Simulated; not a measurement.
All numbers below come from DFT PBE, scalar-relativistic, plane waves, PAW. All cells share a 420 eV cutoff and Γ-centred k meshes spaced about 0.3 Å⁻¹ or finer (0.25 for metals, 2π included). No spin polarisation.

This relaxed Hf2Ge3 cell comes from a structure search over trial cells.

```
CELL_PARAMETERS angstrom
3.80062 0.00000 0.00000
0.00000 3.81835 0.00000
0.00000 0.00000 12.60500
ATOMIC_POSITIONS crystal
Hf 0.50000 0.50000 0.32815
Hf 0.00000 0.50000 0.08793
Hf 0.00000 0.00000 0.67185
Hf 0.50000 0.00000 0.91207
Ge 0.50000 0.00000 0.12834
Ge 0.00000 0.00000 0.27392
Ge 0.50000 0.00000 0.50068
Ge 0.00000 0.50000 0.49932
Ge 0.00000 0.50000 0.87166
Ge 0.50000 0.50000 0.72608
```

Problem. Does it survive phonon and random-displacement tests?

Solution. As far as tested, yes. The phonons at Γ show no imaginary mode. (Phonon run: 8×8×4 k mesh, Gaussian smearing of 0.10 eV.) After random moves of the atoms it relaxes back. Other q points weren't tested. The optical modes at Γ run from 52 to 228 cm⁻¹. Around Hf on its first site lie 8 Ge at 2.78–2.89 Å and 2 Ge at 3.16 Å; Hf on its second site has 5 Ge at 2.73–2.74 Å and 2 Ge at 3.02 Å; Ge on its first site is surrounded by 2 Ge at 2.64 Å, 5 Hf at 2.73–2.74 Å and 2 Hf at 3.16 Å; around Ge on its second site lie 2 Ge at 2.64 Å, 4 Hf at 2.78 Å and 2 Hf at 3.02 Å; 1 more site not described.

Spin–orbit coupling, which can matter for Hf, is left out. Phonons of metals hang on the k mesh and the smearing.

Wall times, where recorded: PBE cell relaxation (10 atoms), 5.8 min on one thread; PBE phonon run, 12 min on 3 threads. They ran on Intel Xeon 6975P-C (Granite Rapids). Launch command of the longer: `dft run input.yaml --threads 3 --pin off --max-ram 7680MiB --backend cpu --events-out ev --progress --plain --runs-dir out`. Each time covers all that its run computed. The hosts were shared, and the program was a development build.
